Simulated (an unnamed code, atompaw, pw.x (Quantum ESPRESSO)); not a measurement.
## antimony: does the PAW (atompaw) potential hold in the solid?

- Element: Sb
- Generator: atompaw 4.2.0.5
- Type: PAW
- Functional: PBE
- Relativity: scalar-relativistic
- Frozen core: [Kr]
- Valence charge: 15
- Reference configuration: 4d10 5s2 5p3
- Partial waves: 5s (bound): rc 2.20 bohr; 5s channel at 0.15 Ry: rc 2.15 bohr; 5p (bound): rc 2.20 bohr; 5p channel at 0.1 Ry: rc 2.20 bohr; 4d (bound): rc 2.20 bohr; 4d channel at 2 Ry: rc 2.20 bohr
- Local potential: bessel scheme, radius 2.10 bohr
- Core correction: smooth core density matched at 2.15 bohr
- Augmentation charge: besselshape compensation charge, radius 1.95 bohr; PAW radius 2.20 bohr; waves and projectors: custom rrkj gramschmidtortho

Crystal test: sc Sb in pw.x 7.5, no spin, 11³ k-points, Fermi–Dirac smearing 0.01 Ry, cutoffs 50/500 Ry. The reference is all-electron LAPW (unnamed code) with the same functional, mesh and smearing; V0 and B0 come from Birch–Murnaghan fits to the pressures at five volumes. Errors are pseudo minus all-electron; Δ is the rms difference of the E(V) curves that follow from these fits, minima aligned, over ±6 % about the mean V0. Mesh and smearing are coarse, so the numbers serve the comparison and aren't converged zero-temperature values; the lattice is a test structure that the element need not adopt.

All-electron: a0 = 3.116 Å (V0 = 30.26 Å³/atom), B0 = 53.5 GPa.

Task: How far does the potential miss the all-electron equation of state?

Result: mean pressure error (GPa): +1.10; a0 (Å): 3.136; a0 error (%): +0.64; B0 error (%): +1.1; Δ (meV/atom): 6.9. This is a poor potential for the solid.

```
V (Å³/atom)  P all-electron (GPa)  P pseudo (GPa)
     28.699                  3.17            4.52
     29.454                  1.53            2.72
     30.209                  0.09            1.19
     30.964                 -1.18           -0.20
     31.719                 -2.28           -1.43
```

Task: At the middle volume, how do free energy and pressure move when the wave cutoff is lowered (ecutrho held at 500 Ry)?

Result:

```csv
cutoff (Ry),shift of F (meV/atom),shift of P (GPa)
22,+98.8,-3.06
30,+41.7,-0.77
40,+3.1,+0.06
```

Input at the middle volume:

```
&control
  calculation='scf', prefix='x', pseudo_dir='./', outdir='./tmp', tstress=.true., disk_io='none'
/
&system
  ibrav=0, nat=1, ntyp=1, ecutwfc=50, ecutrho=500, nbnd=15,
  occupations='smearing', smearing='fd', degauss=0.01
/
&electrons
  conv_thr=1e-09, mixing_beta=0.4, electron_maxstep=70
/
ATOMIC_SPECIES
Sb 1.0 Sb.UPF
CELL_PARAMETERS angstrom
  3.11443150 0.00000000 0.00000000
  0.00000000 3.11443150 0.00000000
  0.00000000 0.00000000 3.11443150
ATOMIC_POSITIONS crystal
Sb 0.0000 0.0000 0.0000
K_POINTS automatic
11 11 11 0 0 0
```

```bash
pw.x < Sb.scf.in > Sb.scf.out
```

Lines of the output:

```
Message from routine setup:
     using ibrav=0 with symmetry is DISCOURAGED, use correct ibrav instead
     lattice parameter (alat)  =       5.8854  a.u.
     unit-cell volume          =     203.8604 (a.u.)^3
     number of electrons       =        15.00
     number of Kohn-Sham states=           15
     kinetic-energy cutoff     =      50.0000  Ry
     charge density cutoff     =     500.0000  Ry
     scf convergence threshold =      1.0E-09
     Exchange-correlation= SLA PW PBX PBC
     number of k points=    56  Fermi-Dirac smearing, width (Ry)=  0.0100
     iteration #  1     ecut=    50.00 Ry     beta= 0.40
     total energy              =    -475.83539273 Ry
     estimated scf accuracy    <       0.00270694 Ry
     iteration #  2     ecut=    50.00 Ry     beta= 0.40
     total energy              =    -475.83559741 Ry
     estimated scf accuracy    <       0.00073529 Ry
     iteration #  3     ecut=    50.00 Ry     beta= 0.40
     total energy              =    -475.83567800 Ry
     estimated scf accuracy    <       0.00009861 Ry
     iteration #  4     ecut=    50.00 Ry     beta= 0.40
     total energy              =    -475.83568291 Ry
     estimated scf accuracy    <       0.00000033 Ry
     iteration #  5     ecut=    50.00 Ry     beta= 0.40
     total energy              =    -475.83568319 Ry
     estimated scf accuracy    <       0.00000015 Ry
     iteration #  6     ecut=    50.00 Ry     beta= 0.40
     total energy              =    -475.83568326 Ry
     estimated scf accuracy    <       0.00000001 Ry
     iteration #  7     ecut=    50.00 Ry     beta= 0.40
     the Fermi energy is    10.2085 ev
!    total energy              =    -475.83568326 Ry
     estimated scf accuracy    <          1.5E-10 Ry
     smearing contrib. (-TS)   =      -0.00296342 Ry
     The total energy is F=E-TS. E is the sum of the following terms:
     one-electron contribution =     -74.86218934 Ry
     hartree contribution      =      44.28096604 Ry
     xc contribution           =     -18.12613285 Ry
     ewald contribution        =    -108.47002495 Ry
     one-center paw contrib.   =    -318.65533874 Ry
     convergence has been achieved in   7 iterations
          total   stress  (Ry/bohr**3)                   (kbar)     P=       11.91
     Message from routine punch:
     Nothing written, as per user request (disk_io='none')
```

The run at the middle volume (56 k-points, 7 iterations) took about 12 s on one core of a shared host (AMD EPYC 9R45 96-Core Processor, 96 threads, 376 GiB, load 54).
